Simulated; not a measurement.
# CrB-type EuSi

Level of theory: DFT, PBE, scalar-relativistic, collinear spin; plane waves to 420 eV with PAW datasets, 8×8×8 k-mesh, Gaussian smearing of 0.05 eV; PAW files: the program's generated set soft_2.

```
Eu Si
1.0
     2.27180   -5.51620    0.00000
     2.27180    5.51620    0.00000
     0.00000    0.00000    3.94672
Eu Si
2 2
Direct
  0.85890 0.14110 0.25000
  0.14110 0.85890 0.75000
  0.56648 0.43352 0.25000
  0.43352 0.56648 0.75000
```

The structure was built from a prototype; whether the compound forms in it isn't claimed.

Magnetic state: ferromagnetic, site spin moments Eu 6.75 μB.

The geometry was relaxed with PBE and stays fixed; the gap of the first row includes a band path, the others are on their meshes. A negative pressure means that the level wants a smaller cell.

```
level  k-mesh  gap (eV)  P (GPa)  largest spin moment (μB)  f electrons (Löwdin)
  PBE   8×8×8     metal      0.0                      6.75                  6.77
```

**Question.** What do the gap, the largest spin moment and the pressure become under PBEsol (8×8×8)?

**Answer.** Gap zero (metallic), pressure -2.5 GPa, largest spin moment 6.74 μB.

**Reading the ladder.**

To first order a pressure P at this geometry moves the equilibrium volume by ΔV/V ≈ P/B0, with B0 = 53 GPa from PBE's equation of state: PBEsol −2.55/53.1 = −4.8 %, about 23.5 Å³/atom (from 24.73). These are estimates, not relaxations.

No row holds spin–orbit coupling, which matters for elements this heavy.

Without a U the 4f levels of Eu lie too near the Fermi level, so their share of the states there, and what hangs on it, is overstated. The run wasn't fully tested for a lower electronic state.

Pressures are a third of the stress tensor's trace.

Time and hardware: 9 of the runs behind this (inputs of 4 atoms) took 40 s to 2.2 min of wall time each (median 1.9 min), on 2 threads of Arm Neoverse V1. Among them: PBEsol single point, 40 s; PBE fixed-volume relaxation (7 runs), 1.9 to 2.2 min each. Launch command: `dft run input.yaml --threads 2 --pin off --max-ram 2662MiB --backend cpu --events-out ev --progress --plain --runs-dir out`. The times give a sense of scale, and aren't a controlled comparison. The hosts were shared, so the times are rough. The program was a development build.
